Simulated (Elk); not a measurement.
## A metal with nuclear charge 55.05 (Cs–Ba)

The nuclei carry fractional charges, and the cell as many electrons: an alchemical model of alloying.

Elk 11.2.3 (with local patches), all-electron APW+lo, LDA, scalar-relativistic bands, R·Kmax = 7.5, lmax = 8, energies extrapolated to zero smearing, Fermi–Dirac smearing of 0.054 eV, spheres of 2.60 bohr, meshes bcc 9×9×9, fcc 9×9×9, hcp 8×8×5; all structures at 113.89 Å³/atom, hcp at c/a = 1.62. For eight real non-magnetic metals such differences agreed with a second LAPW code within 2 meV/atom on the same meshes, but the meshes themselves leave up to 10 meV/atom. N(EF) comes from the interpolated density of states. The volume was set, not relaxed.

```json
{"structure": "bcc", "E − E(bcc, no spin) (meV/atom)": "0.0", "N(EF), interpolated DOS (states/eV/atom)": "1.37"}
{"structure": "fcc", "E − E(bcc, no spin) (meV/atom)": "-0.4", "N(EF), interpolated DOS (states/eV/atom)": "1.37"}
{"structure": "hcp", "E − E(bcc, no spin) (meV/atom)": "0.9", "N(EF), interpolated DOS (states/eV/atom)": "?"}
```

What belongs in the row "hcp", column "N(EF), interpolated DOS (states/eV/atom)"?

1.30.

Timing: 3 timed runs behind this took 34 s to 2.1 min of wall time each, on one thread of Arm Neoverse N1. Launch command: `OMP_NUM_THREADS=1 elk`. The hosts were shared with other jobs.
